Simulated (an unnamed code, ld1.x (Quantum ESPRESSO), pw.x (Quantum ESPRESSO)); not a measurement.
Ru: does the RRKJ potential hold in the solid?

Ru, norm-conserving RRKJ (Kleinman–Bylander form), made with ld1.x (Quantum ESPRESSO) 7.5 (PBE, scalar-relativistic). Core [Kr], reference 4d7 5s1 5p0. Waves: 5p (bound, empty): rc 2.60 bohr; 4d (bound): rc 1.75 bohr; 5s (bound): rc 2.50 bohr. Local part: the s channel. Core correction: none. rho0 = 0.01.

Atomic tests: cutoffs needed: 45 Ry and 50 Ry (the cutoffs (Ry, on a coarse ladder) from which the occupation-weighted sum of valence levels, in a spherical-Bessel basis at the reference potential, stays within 10 and 1 mRy of its value at 400 Ry); ghost test: no extra level below or beside the all-electron valence levels (p, d, s, f tested) (spherical-Bessel basis up to 400 Ry, 20 bohr box); largest excitation error: -977 meV (all-electron minus pseudo) for 4d4 5s0 5p0, out of 7 test configurations.

Crystal test: fcc Ru in pw.x 7.5, no spin, 15³ k-points, Fermi–Dirac smearing 0.01 Ry, cutoffs 60/240 Ry. The reference is all-electron LAPW (unnamed code) with the same functional, mesh and smearing; V0 and B0 come from Birch–Murnaghan fits to the pressures at five volumes. Errors are pseudo minus all-electron; Δ is the rms difference of the E(V) curves that follow from these fits, minima aligned, over ±6 % about the mean V0. Mesh and smearing are coarse, so the numbers serve the comparison and aren't converged zero-temperature values; the lattice is a test structure that the element need not adopt.

| V (Å³/atom) | P all-electron (GPa) | P pseudo (GPa) |
| --- | --- | --- |
| 13.123 | 18.67 | 42.59 |
| 13.469 | 9.10 | 30.64 |
| 13.814 | 0.83 | 20.26 |
| 14.159 | -6.32 | 11.24 |
| 14.505 | -12.49 | 3.41 |

All-electron: a0 = 3.812 Å (V0 = 13.85 Å³/atom), B0 = 303.1 GPa.

Pseudopotential: mean pressure error (GPa): +19.67. The pressure does not cross zero within the volumes sampled, so no fit is given. This is a poor potential for the solid.

Task: At the middle volume, how do free energy and pressure move when the wave cutoff is lowered (ecutrho kept at four times it)?

Result:

```
cutoff (Ry)  shift of F (meV/atom)  shift of P (GPa)
         27                +6661.1           -281.07
         36                 +813.0            -59.07
         48                  +13.5             -2.23
```

The run at the middle volume (120 k-points, 9 iterations) took about 7.5 s on one core of a shared host (Neoverse-V2, 96 threads, 742 GiB, load 48).
